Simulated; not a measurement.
# Two states of EuO

```yaml
crystal:
  lattice:
    - [5.14709, 2.57355, 2.57355]
    - [2.57355, 5.14709, 2.57355]
    - [2.57355, 2.57355, 5.14709]
  atoms:
    - { symbol: Eu, position: [0.00000, 0.00000, 0.00000] }
    - { symbol: Eu, position: [0.50000, 0.50000, 0.50000] }
    - { symbol: O, position: [0.25000, 0.25000, 0.25000] }
    - { symbol: O, position: [0.75000, 0.75000, 0.75000] }
```

Method: r2SCAN; PAW, plane waves to 500 eV, 6×6×6 Γ-centred mesh, fermi-dirac occupations (width 0.0523 eV), atoms fixed.

State A: Eu1 up, Eu2 up (collinear spin). State B: Eu1 up, Eu2 down (collinear spin).

**Question.** Which state is lower, and how do they differ?

**Answer.** State A is lower by 23.8 meV an atom at zero smearing; in free energy at this smearing B lies +23.0 meV an atom from A.

```
state  free energy (meV/atom)  largest moment in a small sphere (μB)  net moment (μB/cell)  gap on mesh (eV)  pressure (GPa)  largest force (eV/Å)
    A                     0.0                                   6.69                 13.97             metal            -5.4                  0.00
    B                    23.0                                   6.65                  0.00             metal            -5.2                  0.00
```

Origin: a known structure type with other elements, at an estimated volume, so it need not be a known compound. Caveats: semilocal functionals often miss the gap of such magnets; the k mesh is coarse if the cell is a metal; f shells without a U or exact exchange are poorly placed.

Of two timed runs behind this (inputs of 4 atoms), the shorter took 46 s of wall time and the longer 56 s, on one thread (processor not recorded). The program was a development build.
